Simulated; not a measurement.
# One structure, 3 elements: Be3Mo, Mg3Mo, Ba3Mo

Plane-wave DFT with scalar-relativistic PAW potentials, cutoff 420 eV, Γ-centred meshes chosen by cell and gap, Gaussian smearing with energies taken to zero width. Every cell was relaxed (cell and atoms) in a run of its own, within the symmetry of its start. Functional: PBE.

All members share space group Pm-3n and the same sites; only the element on one set of sites changes (Be, Mg, Ba). Members needn't be the stable form of their composition. Energies over the elements, where given, are against the elements' standard states in the same functional (H₂, N₂, O₂ and halogens uncorrected, Hg as a solid). The first member:

Space group Pm-3n (No. 223). a = 4.377 Å, b = 4.377 Å, c = 4.377 Å, α = 90.00°, β = 90.00°, γ = 90.00°
```json
{"atom": "Be", "site": "6c", "symmetry": "-4m.2", "x": "0.0000", "y": "0.5000", "z": "0.2500"}
{"atom": "Mo", "site": "2a", "symmetry": "m-3.", "x": "0.0000", "y": "0.0000", "z": "0.0000"}
```

**Question.** How do size, gap and binding change down the group?

**Answer.**
| compound | V (Å³/atom) | a (Å) | energy over elements (eV/atom) |
| --- | --- | --- | --- |
| Be3Mo | 10.48 | 4.377 | 0.354 |
| Mg3Mo | 19.17 | 5.353 | 0.541 |
| Ba3Mo | 38.03 | 6.726 | 1.126 |

Over the series the volume grows at each step down the group; all are metallic on the mesh; none is bound against its elements in this structure, and Be comes closest.

Spin-orbit coupling is left out, which matters for the bands of heavy elements.

Cost: 7 timed runs behind this took 3.3 to 66 s of wall time each (median 5.3 s), on one thread of various Arm Neoverse and Intel Xeon processors (where recorded). Launch command of the longest: `dft run input.yaml --threads 1 --pin off --max-ram 2560MiB --backend cpu --events-out ev --progress --plain --runs-dir out`. Some hosts were shared, so the times are rough. The program was a development build.
